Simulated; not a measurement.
Two states of Fe$_{5}$B$_{2}$P

```
CELL_PARAMETERS angstrom
-0.00860 5.35958 -0.00101
5.38082 -0.00860 0.00272
2.68355 2.67644 -5.09065
ATOMIC_POSITIONS crystal
Fe 0.85730 0.37447 0.00934
B 0.36836 0.12636 0.99603
B 0.13307 0.62768 0.00756
B 0.61377 0.86283 0.00406
P 0.25104 0.25376 0.49776
P 0.74220 0.74969 0.50124
Fe 0.00896 0.00035 0.00589
Fe 0.48975 0.49979 0.99936
Fe 0.80280 0.29151 0.72679
Fe 0.30857 0.46680 0.72543
Fe 0.46684 0.97304 0.71873
B 0.97433 0.81143 0.70952
Fe 0.71272 0.53077 0.27350
Fe 0.18639 0.68460 0.27820
Fe 0.03482 0.19433 0.27119
Fe 0.52237 0.02185 0.27909
```

The numbers come from plane-wave PAW DFT: PBE, 420 eV, 4×4×4 (shifted by 0.5, 0, 0 steps) k points, fermi-dirac occupations (width 0.1 eV). Nothing was relaxed.

State A: Fe1 down, Fe7 down, Fe8 down, Fe9 down, Fe10 down, Fe11 down, Fe13 down, Fe14 down, Fe15 down, Fe16 down (collinear spin). State B: Fe7 down, Fe8 down, Fe9 down, Fe10 up, Fe11 down, Fe13 up, Fe14 down, Fe15 up, Fe16 down (collinear spin).

Q: Compare the two self-consistent states.

A: State A is lower by 18.9 meV an atom at zero smearing; in free energy at this smearing B lies +17.4 meV an atom from A.

```json
{"state": "A", "free energy (meV/atom)": "0.0", "largest moment in a small sphere (μB)": "1.41", "net moment (μB/cell)": "11.35", "gap on mesh (eV)": "metal", "pressure (GPa)": "19.1", "largest force (eV/Å)": "4.31"}
{"state": "B", "free energy (meV/atom)": "17.4", "largest moment in a small sphere (μB)": "1.32", "net moment (μB/cell)": "2.89", "gap on mesh (eV)": "metal", "pressure (GPa)": "17.3", "largest force (eV/Å)": "4.38"}
```

Origin: a cell with a point defect, so it need not be a known compound. Caveats: the k mesh is coarse if the cell is a metal; atoms or cell far from equilibrium.

Of two timed runs behind this (inputs of 16 atoms), the shorter needed 6.9 min of wall time and the longer 7.1 min, on 2 threads (processor not recorded). The program was a development build.
